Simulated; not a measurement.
**LaAs (WC-type structure)**

The computed numbers are results of r²SCAN, scalar-relativistic (no spin polarisation) in a plane-wave PAW code at 500 eV, Γ-centred 10×10×10 mesh, 0.05 eV Gaussian smearing; PAW files: the program's generated set soft_2.

```
CELL_PARAMETERS angstrom
4.23045 0.00000 0.00000
-2.11523 3.66368 0.00000
0.00000 0.00000 3.87661
ATOMIC_POSITIONS crystal
La 0.00000 0.00000 0.00000
As 0.66667 0.33333 0.50000
```

The start was a prototype's sites filled with these elements. The Crystallography Open Database lists the compound in space group Fm-3m (rock salt), so this is a trial structure.

The cell is relaxed to zero pressure at this level.

The cell has space group P-6m2 (read at 0.01 Å). In it the stress is 0.09, 0.09, 0.06, 0.00, 0.00, 0.00 GPa and the largest force component 0.000 eV/Å. Each change below starts from this cell, without further relaxation. Stress is in GPa, positive in compression, in the order xx, yy, zz, yz, xz, xy; energies are counted from the cell above.

Task: What happens when atom 1 (La) is moved by 0.20 Å along z?

Result: The energy changes by 43.2 meV per cell, and the force on it along the shift is -0.507 eV/Å (−F/u = 2.54 eV/Å²). Stress: 0.96, 0.96, 0.49, 0.00, 0.00, 0.00. The gap on the mesh goes from 0.07 eV (close to the smearing width) to 0.67 eV.
```tsv
atom	Fx (eV/Å)	Fy	Fz
La1	0.000	0.000	-0.507
As2	0.000	0.000	0.507
```
In a harmonic crystal the energy would rise by −½F·u = ½ × 2.54 × 0.20² eV = 50.7 meV, close to the run's value; the rest is anharmonic or numerical.

Task: What stress follows from an engineering strain of 2 % in xz, atoms carried along?

Result: 0.12, 0.12, 0.08, 0.00, -0.22, 0.00 GPa; the energy changes by 0.8 meV per cell.
The change of the stress over the strain gives a clamped-atom stiffness of about 10.9 GPa for this component.

Task: All atoms and the cell are disturbed at random:
```
CELL_PARAMETERS angstrom
4.15685 -0.02741 0.01885
-2.10217 3.67123 0.01018
0.01727 0.02075 3.87304
ATOMIC_POSITIONS crystal
La 0.00801 0.00884 0.01214
As 0.65865 0.32449 0.48786
```
Give the energy change, the stress and the forces.

Result: 28.4 meV per cell; stress 2.91, 0.93, 1.22, 0.08, -0.06, 0.62 GPa. The gap on the mesh goes from 0.07 eV (close to the smearing width) to 0.38 eV.
```tsv
atom	Fx (eV/Å)	Fy	Fz
La1	-0.141	-0.234	-0.211
As2	0.141	0.234	0.211
```

For elements this heavy, spin–orbit coupling would shift levels and gaps; it isn't included here.

Time and hardware: 4 timed runs behind this (r2SCAN single point; inputs of 2 atoms) took 16 to 53 s of wall time each, on 2 threads of Arm Neoverse V2. Launch command: `dft run input.yaml --threads 2 --pin off --max-ram 2662MiB --backend cpu --events-out ev --progress --plain --runs-dir out`. The hosts were shared, and the program was a development build.
